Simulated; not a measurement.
Is this TmH3 structure a true minimum?

The cell was found from a structure generator's guess, not taken from experiment.

Level of theory: DFT PBE, scalar-relativistic, plane waves, PAW, and for the lanthanide a 4f-in-core norm-conserving potential. Cutoff 690 eV; k points 10×10×10 on the computed 8-atom cell (Γ-centred); Gaussian smearing, width 0.02 eV; no spin polarisation.

The cell below (8 atoms, space group Pm-3n (No. 223)) is relaxed within its symmetry.

```
Tm H
1.0
     4.03884    0.00000    0.00000
     0.00000    4.03884    0.00000
     0.00000    0.00000    4.03884
Tm H
2 6
Direct
  0.00000 0.00000 0.00000
  0.50000 0.50000 0.50000
  0.25000 0.00000 0.50000
  0.50000 0.75000 0.00000
  0.75000 0.00000 0.50000
  0.50000 0.25000 0.00000
  0.00000 0.50000 0.75000
  0.00000 0.50000 0.25000
```

For the test it was strained at random (σ = 1.5 % a component), the atoms were moved at random (σ = 0.05 Å), and all was relaxed again on a coarse 4×4×4 mesh (in the run’s order of axes) with 0.10 eV smearing, with no symmetry imposed.

Q: What happens?

A: It returns, within 1 meV/atom of the unmoved cell on that mesh and with the same symmetry when read at 0.1 Å. So it is stable against the distortions that fit this cell and that this random move excites. Modes that don't fit the cell aren't tested.

The lanthanide is trivalent by construction, without f bands, f moments or other valences.

Wall time of the runs with 8 atoms in the input, where recorded: PBE single point, 3.8 s; PBE cell relaxation (2 runs), 68 s to 2.1 min each. They ran on one thread of Intel Xeon at 2.5 GHz (Skylake/Cascade Lake). Launch command: `dft run input.yaml --threads 1 --pin off --max-ram 2560MiB --backend cpu --events-out ev --progress --plain --runs-dir out`. This isn't a like-for-like benchmark. The hosts were shared, so the times are rough. The program was a development build.
